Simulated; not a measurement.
**Mo3Ir, a known structure type with other elements, at an estimated volume**

```
Ir Mo
1.0
     4.91726    0.00000    0.00000
     0.00000    4.91726    0.00000
     0.00000    0.00000    4.91726
Ir Mo
2 6
Direct
  0.00000 0.00000 0.00000
  0.50000 0.50000 0.50000
  0.25000 0.00000 0.50000
  0.50000 0.75000 0.00000
  0.75000 0.00000 0.50000
  0.50000 0.25000 0.00000
  0.00000 0.50000 0.75000
  0.00000 0.50000 0.25000
```

Single point with PBE, no spin polarisation. Cutoff 420 eV, PAW datasets, 5×5×5 Γ-centred k mesh, methfessel-paxton filling (width 0.0559 eV).

- Forces: The forces vanish by the symmetry of the sites.
- Formation energy: -0.08 eV an atom against the elements' usual phases (free molecules for gases, crystals otherwise, with no correction for O₂ or N₂), so it is bound against them; other compounds may still compete. Relaxing would lower it.
- Stress: The pressure is 13.5 GPa (compression positive), so with the atoms held at these fractions the cell would first expand.
- Charges: Bader charges in e: Mo +0.46, Ir -1.38. In the mean Mo gives up most and Ir takes most.
- Contacts: Mo–Mo at 2.46 Å: least valence density 0.61 e/Å³ and ELF 0.32 there. Ir–Mo at 2.75 Å: least valence density 0.40 e/Å³ and ELF 0.31 there. These are pseudo-fields; inside the PAW spheres they differ from the all-electron ones.
- Electronic structure: It is a metal, with about 9.8 states/eV a cell as the mean within 0.25 eV of the Fermi level, mostly Mo d (70 %) and Ir d (24 %).

Origin: a known structure type with other elements, at an estimated volume, so it need not be a known compound. Caveats: many states at the Fermi level without spin polarisation, so a magnetic state may lie lower.

Run time: the run behind this (8 atoms in its input) needed 62 s of wall time on one thread (processor not recorded). The program was a development build.
